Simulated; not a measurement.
## ScAs: single run

Input:

```yaml
crystal:
  lattice:
    - [0.0, 2.785132, 2.785132]
    - [2.785132, 0.0, 2.785132]
    - [2.785132, 2.785132, 0.0]
  atoms:
    - { symbol: As, position: [0.5, 0.5, 0.5] }
    - { symbol: Sc, position: [0.0, 0.0, 0.0] }
  symmetry: { detect: false }
kpoints:
  mp_grid: { grid: [6, 6, 6], shift: [0, 0, 0] }
magnetization:
  noncollinear: true
  spin_orbit: true
scf:
  occupations: { method: gaussian, width: 0.0127 }
hamiltonian:
  pseudopotentials: { kind: paw_fr }
  xc: pbe
basis:
  ecutwfc: 420
output:
  forces: true
  stress: true
  eigenvalues: true
```

Launch command:

```bash
dft run input.yaml --threads 1 --pin off --max-ram 2560MiB --backend cpu --events-out ev --progress --plain --runs-dir out
```

Origin of the cell: a known structure type with other elements, at an estimated volume, so it need not be a known compound.

Output (shortened):

```
Pseudopotentials: kind: paw_fr
Pseudopotential: As, paw_fr, valence charge 15, recommended cutoff 420 eV (normal), As.paw#standard-fr
Pseudopotential: Sc, paw_fr, valence charge 11, recommended cutoff 420 eV (normal), Sc.paw#standard-fr
Functional definition: PBE
  exchange = pbe_x(kappa = kappa, mu = beta*pi^2/3)
  correlation = pbe_c(beta = beta)
non-collinear run that drives no moment, with spin-orbit: no starting moment large enough to seed its density (crystal.atoms[].spin), no starting occupations that ask for one, no magnetisatio […]
Crystal: 2 atoms, lattice volume = 43.208 Å³
Basis set: ecut = 420 eV, 869 PW (Γ), exchange–correlation on 54×54×54 points (8 copies of the dense FFT grid, shifted against one another)
Bands: 34, of which v1, the nominal top of the filled ones, is band 26 counted from 1 (25 counted from 0)
Symmetry: 1 space group operations
k-points: 216
[… 5 lines left out …]
Initial density: superposition of atomic densities (chi_scale 0.1, normalization cell, long waves kept (reshape's long-wave potential 0.00 eV rms))
Functional: x = pbe(κ = 0.804, μ = 0.219515), c = pbe(β = 0.066725)
SCF iter   1: F=—  HF=-6994.947092 eV  Δρ=3.57e-2  dr2=5.39e-1  dr2_m=2.28e-9 (ungated)  |M|=1.29e-7 ∫|m|=1.56e-4 μB
SCF iter   2: F=—  HF=-6994.857494 eV  Δρ=2.04e-2  dr2=1.25e-1  dr2_m=2.39e-10 (ungated)  |M|=3.32e-8 ∫|m|=1.93e-5 μB  defer=594
SCF iter   3: F=—  HF=-6994.854393 eV  Δρ=1.37e-2  dr2=4.84e-2  dr2_m=9.98e-11 (ungated)  |M|=1.30e-8 ∫|m|=3.73e-6 μB  defer=594
SCF iter   4: F=—  HF=-6994.859830 eV  Δρ=1.76e-3  dr2=1.14e-3  dr2_m=2.75e-11 (ungated)  |M|=1.49e-8 ∫|m|=1.59e-6 μB  defer=594
SCF iter   5: F=—  HF=-6994.859943 eV  Δρ=2.50e-4  dr2=9.30e-6  dr2_m=7.85e-12 (ungated)  |M|=2.06e-8 ∫|m|=1.90e-7 μB  defer=594
SCF iter   6: F=—  HF=-6994.859955 eV  Δρ=6.10e-5  dr2=1.07e-6  dr2_m=4.68e-14 (ungated)  |M|=1.96e-8 ∫|m|=1.01e-7 μB  defer=594
SCF iter   7: F=—  HF=-6994.859953 eV  Δρ=1.31e-5  dr2=1.45e-7  dr2_m=4.15e-15 (ungated)  |M|=1.32e-8 ∫|m|=7.38e-8 μB  defer=594
SCF iter   8: F=-6994.859953 eV  HF=-6994.859953 eV  Δρ=1.30e-6  dr2=3.08e-10  dr2_m=1.10e-15 (ungated)  |M|=5.32e-12 ∫|m|=2.36e-9 μB
SCF 1 converged in 8 iterations: F = -6994.859953 eV  dr2 = 3.08e-10
SCF converged after 8 iterations
Magnetization: |M| = 0.0000 μB,  M = (+0.0000, +0.0000, +0.0000) μB
Absolute magnetization: 0.0000 μB (∫|m|, with the PAW one-centre terms)
  site 0: m = (+0.0000, +0.0000, +0.0000) μB, |m| = 0.0000 μB  (R = 1.15 Å)
  site 1: m = (+0.0000, -0.0000, -0.0000) μB, |m| = 0.0000 μB  (R = 1.15 Å)
Free energy (F): -6994.859953 eV
Harris-Foulkes:  -6994.859953 eV  (|F-HF|=2.85e-10)
Internal energy: -6994.859953 eV  (E = F + TS)
E sigma→0 (E₀):  -6994.859953 eV
Fermi energy:    10.125821 eV
--- Per-component energies (eV) ---
  E_band       = -381.813848
  E_kinetic    = 364.682668
  E_local      = -2495.821941  (includes V_loc(G=0)·N_el)
  E_nonlocal   = -589.070501
  E_hartree    = 1216.166599
  E_xc         = -184.769186
  E_vxc        = -210.075119  (∫ρ·V_xc dr)
  E_paw        = -2790.786431  (= ΣΔE_a)
  E_vpaw       = 116.137748  (= ΣTr[D̂ρ^β])
  E_aug_tail   = 0.000017  (compensation charges beyond the density's cutoff)
  E_ewald      = -2515.261178
  E_smearing   = -0.000000  (= −TS)
  Σ components = -6994.859953   (vs F -6994.859953, Δ=0.00e0)
--- Forces (eV/Å), atoms counted from 1 ---
  atom   1  As    -0.000000     0.000000    -0.000000
  atom   2  Sc     0.000000     0.000000    -0.000000
  max |Σ_I F_I| component: 1.70e-8 eV/Å
--- Stress (GPa, compression-positive) ---
       -3.500545       0.000000       0.000000
        0.000000      -3.500546      -0.000000
        0.000000      -0.000000      -3.500547
  P = ⅓ Tr σ = -3.5005 GPa (-35.005 kbar)
```

Caveats: the k mesh is coarse if the cell is a metal.

It ran for 63 s of wall time on 1 CPU thread(s) of a shared host, from the program's own first density.
